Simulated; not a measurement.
The numbers come from plane-wave PAW DFT: PBE, no spin polarisation, 420 eV, 5×5×5 Γ-centred k points, gaussian occupations (width 0.1244 eV). Nothing was relaxed.

Computed maps in the lattice plane spanned by b (left to right, 6.79 Å, 21 points from zero) and c (bottom to top, 6.79 Å, 21 points from zero), 60° apart, at height 0.764 along a. The fields are smooth PAW ones with compensation charges, not the true ones near nuclei.

Valence density. Digits on a logarithmic scale: 0 up to 0.03 e/Å³, each further digit a factor of 1.6, 9 from 1.3 e/Å³ up:
```
456665432212344321223
467887642112567652112
468999864213689986312
358988985312699999621
247980897422589999852
135898898531369999963
113689998631147999974
101357887531014689864
100134555431001356653
111112333221111122322
233332111112333321111
345654210012456543212
457887531013578875422
468999753113589998643
468989975213589889864
457980997422479808975
446898898531358988986
545689998631136899986
544567887531013578876
444445665431001345665
445544444321111123444
```

Problem. The cell is K2HfCl6. Which atoms lie within 0.2 Å of this plane, and where (fractions of b and c)?

Solution. Cl at (0.24, 0.24), Cl at (0.24, 0.76), Cl at (0.76, 0.24), K at (0.75, 0.75). The whole cell:
```xyz
9
Lattice="0.0000 4.8011 4.8011 4.8011 0.0000 4.8011 4.8011 4.8011 0.0000" Properties=species:S:1:pos:R:3 pbc="T T T"
Cl    2.2661    4.8011    4.8011
Cl    4.8011    2.2661    4.8011
Cl    7.3361    4.8011    4.8011
Cl    4.8011    7.3361    4.8011
Cl    4.8011    4.8011    2.2661
Cl    4.8011    4.8011    7.3361
K     2.4005    2.4005    2.4005
K     7.2016    7.2016    7.2016
Hf    0.0000    0.0000    0.0000
```

Origin: a known structure type with other elements, at an estimated volume, so it need not be a known compound. Caveats: atoms or cell far from equilibrium.

The run behind this (9 atoms in its input) took 47 s (wall time) on one thread (processor not recorded). The program was a development build.
